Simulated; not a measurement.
Equation of state of chromium, omega (AlB2-type)

These are results of DFT, PBE, plane waves (420 eV) with PAW, scalar-relativistic, not measurements.

The cell is scaled uniformly from the relaxed one, with fractional coordinates and shape fixed. Energies are extrapolated to zero smearing, pressures are those at the given smearing. Magnetic state: spin not included. Spin polarisation is off; a magnetic state may lie lower.

```json
{"V (Å³/atom)": "10.429", "E − E₀ (meV/atom)": "154.1", "P (GPa)": "39.38"}
{"V (Å³/atom)": "10.903", "E − E₀ (meV/atom)": "62.9", "P (GPa)": "23.46"}
{"V (Å³/atom)": "11.377", "E − E₀ (meV/atom)": "14.2", "P (GPa)": "10.55"}
{"V (Å³/atom)": "11.851", "E − E₀ (meV/atom)": "0.0", "P (GPa)": "0.07"}
{"V (Å³/atom)": "12.325", "E − E₀ (meV/atom)": "13.7", "P (GPa)": "-8.44"}
{"V (Å³/atom)": "12.799", "E − E₀ (meV/atom)": "50.2", "P (GPa)": "-15.34"}
{"V (Å³/atom)": "13.274", "E − E₀ (meV/atom)": "105.1", "P (GPa)": "-20.92"}
```

Problem. Fit a third-order Birch-Murnaghan equation.

Solution. V₀ = 11.84 Å³/atom, B₀ = 236 GPa, B₀′ = 4.2.

Timing: 7 timed runs behind this (PBE equation of state; inputs of 3 atoms) needed 5.5 to 8.5 s of wall time each (median 6.1 s), on one thread (processor not recorded). The program was a development build.
